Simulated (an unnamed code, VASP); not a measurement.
Cr: VASP beside the unnamed code

File INCAR:

```
SYSTEM = Cr
PREC = Accurate ; ENCUT = 520
EDIFF = 1E-7 ; ISMEAR = -1
SIGMA = 0.1 ; LREAL = .False.
LASPH = .True. ; NELM = 80
ALGO = Normal ; ISIF = 2
LWAVE = .False. ; LCHARG = .False.
GGA = RE ; NBANDS = 19
```

Contents of KPOINTS:

```
regular mesh
0
Gamma
  16 16 8
  0 0 0
```

File POSCAR:

```
Cr
1.0
    2.5670552940      0.0000000000      0.0000000000
   -1.2835276470      2.2231350975      0.0000000000
    0.0000000000      0.0000000000      4.5850200620
Cr
2
Direct
    0.3333333333      0.6666666667      0.2500000000
    0.6666666667      0.3333333333      0.7500000000
```

Input for the unnamed code:

```yaml
crystal:
  lattice:
    - [2.567055294, 0.0, 0.0]
    - [-1.283527647, 2.2231350975, 0.0]
    - [0.0, 0.0, 4.585020062]
  atoms:
    - { symbol: Cr, position: [0.3333333333, 0.6666666667, 0.25] }
    - { symbol: Cr, position: [0.6666666667, 0.3333333333, 0.75] }
hamiltonian:
  xc: revpbe
  pseudopotentials:
    kind: paw
    paw:
      Cr: "pseudopotentials/Cr.paw"
basis:
  ecutwfc: 420
  fft_grid_basis: typed
kpoints:
  mp_grid: { grid: [16, 16, 8], shift: [0, 0, 0] }
magnetization:
  spin_polarized: false
scf:
  occupations: { method: fermi_dirac, width: 0.1 }
  lower_state_search: "off"
output:
  stress: true
```

Alike in both runs: task single point; functional revPBE; k mesh 16 × 16 × 8; occupations fermi-dirac, width 0.1 eV; no spin polarisation.

|  | VASP | unnamed code |
| --- | --- | --- |
| version | VASP 6.6.1 | unnamed code |
| potentials or method | VASP PAW PBE potentials, release 64 (Cr_pv) | plane waves (420 eV) with PAW, scalar-relativistic |
| plane-wave cutoff (eV) | 520 | 420 |
| valence electrons in the cell | 24 | 28 |

```csv
,VASP,unnamed code,unnamed code less VASP
pressure (GPa),-14.9,-14.7,+0.24
largest component of the traceless stress (GPa),1.09,1.02,-0.070
```

The two sets of potentials don't hold the same shells in valence.

Caveats: the PAW data sets were made with another functional, which shifts forces and pressure a little (VASP); the run has no spin polarisation. Spin polarisation is off, so any magnetic state and its effect on volume and gap are missing.
